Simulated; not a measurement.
This Al5InSb6 structure is the end of a relaxation. The cell was found from a structure generator's guess, not taken from experiment.

Method: DFT PBE, scalar-relativistic, plane waves, PAW. Cutoff 420 eV, Γ-centred mesh, Gaussian smearing, no spin polarisation.

```xyz
12
Lattice="4.4495 0.0000 0.0000 -2.2248 3.8534 0.0000 0.0000 0.0000 21.7912" Properties=species:S:1:pos:R:3 pbc="T T T"
Al    0.0000    0.0000   21.7336
Al    0.0000    2.5689   18.1614
Al    2.2248    1.2845   14.5886
Al    0.0000    0.0000   11.0184
Al    2.2248    1.2845    3.5182
In    0.0000    2.5689    7.2417
Sb    0.0000    0.0000   19.0368
Sb    0.0000    2.5689   15.4648
Sb    2.2248    1.2845   11.8909
Sb    0.0000    0.0000    8.3371
Sb    0.0000    2.5689    4.3848
Sb    2.2248    1.2845    0.8189
```

Energies over the elements count from the elements' standard structures at the same level, with no fitted energy shifts.

(1) Find its symmetry and describe it.

(2) How far does it lie from the elements in energy?

(3) Is it a metal?

## Answers

(1) P3m1 (No. 156), with Al and In ordered on zinc blende sites. Conventional cell: a = 4.450 Å, c = 21.791 Å. Al on its first site is surrounded by 4 Sb at 2.70–2.71 Å; around Al on its second site lie 4 Sb at 2.70–2.71 Å; In has 4 Sb at 2.79–2.86 Å; Sb on its first site has 4 Al at 2.70–2.71 Å; 8 more sites not described.

(2) −0.151 eV/atom. A negative formation energy is needed for stability but isn't enough: competing phases decide.

(3) No, the gap on the 6×6×2 mesh is 0.68 eV.

The last run used a 6×6×2 mesh (in the run's order of axes) for its 12-atom cell and Gaussian smearing of 0.02 eV. Spin–orbit coupling, which can matter for Sb, is left out. Kohn–Sham gaps at this level usually fall short of measured ones. The missing spin–orbit coupling can work the other way here. A structure relaxed within its symmetry needn't be a true minimum.

Wall-clock times with 12 atoms in the input, where recorded: PBE single point, 4.9 s; PBE cell relaxation, 24 s. They ran on 4 threads of Arm Neoverse V1. Launch command: `dft run input.yaml --threads 4 --pin off --max-ram 8192MiB --backend cpu --events-out ev --progress --plain --runs-dir out`. This isn't a like-for-like benchmark. The hosts were shared, so the times are rough. The program was a development build.
